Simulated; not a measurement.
Theory: DFT PBE, scalar-relativistic, plane waves, PAW. All cells share a 420 eV cutoff and Γ-centred k meshes spaced at most about 0.3 Å⁻¹ (about 0.25 or finer for metals, 2π included). No spin polarisation in the final relaxations.

All energies are static (0 K, no zero-point motion).

Compare these two cells of TaAl2N3, each relaxed at this level.

A.

Space group P-62m (No. 189). a = 5.003 Å, b = 5.003 Å, c = 2.728 Å, α = 90.00°, β = 90.00°, γ = 120.00°
```csv
atom,site,symmetry,x,y,z
Ta,1b,-62m,0.0000,0.0000,0.5000
Al,2d,-6..,0.3333,0.6667,0.5000
N,3f,m2m,0.3366,0.3366,0.0000
```

B.

Space group P6_3/mmc (No. 194). a = 2.884 Å, b = 2.884 Å, c = 15.664 Å, α = 90.00°, β = 90.00°, γ = 120.00°
```
atom  site  symmetry       x       y       z
  Ta    2a      -3m.  0.0000  0.0000  0.0000
  Al    4e       3m.  0.0000  0.0000  0.6719
   N    2d      -6m2  0.3333  0.6667  0.7500
   N    4f       3m.  0.3333  0.6667  0.0973
```

Question: Which is lower in energy, and by how much?

Answer: B is lower, by 0.37 eV/atom. A has Ta and Al ordered on tungsten carbide sites, space group P-62m (No. 189), 9.9 Å³/atom and no gap on its mesh; B has space group P6_3/mmc (No. 194), 9.4 Å³/atom and no gap. The denser one is the lower, and pressure would at first widen the difference. In A, Ta is surrounded by 6 N at 2.17 Å, 2 Ta at 2.73 Å and 6 Al at 2.89 Å; Al is surrounded by 6 N at 2.15 Å, 5 Al at 2.73–2.89 Å and 3 Ta at 2.89 Å; N is surrounded by 4 Al at 2.15 Å and 2 Ta at 2.17 Å. In B, Ta has 6 N at 2.26 Å, 2 Al at 2.69 Å and 6 Ta at 2.88 Å; Al has 6 N at 2.03–2.07 Å, 1 Al at 2.45 Å and 1 Ta at 2.69 Å; N on a site of symmetry -6m2 is surrounded by 6 Al at 2.07 Å; 1 more site not described. Both come from invented guesses. A third cell relaxed alike, in R3m, lies 193 meV/atom below the lower of the two.

These runs have no spin–orbit coupling, which can matter for Ta. Cells relaxed within their symmetry can be saddle points.

Cost: 3 of the runs behind this (PBE cell relaxation; inputs of 6 to 12 atoms) took 93 s to 2.3 min of wall time each, on one thread of Arm Neoverse V1. Launch command: `dft run input.yaml --threads 1 --pin off --max-ram 2560MiB --backend cpu --events-out ev --progress --plain --runs-dir out`. The hosts were shared, so the times are rough. The program was a development build.
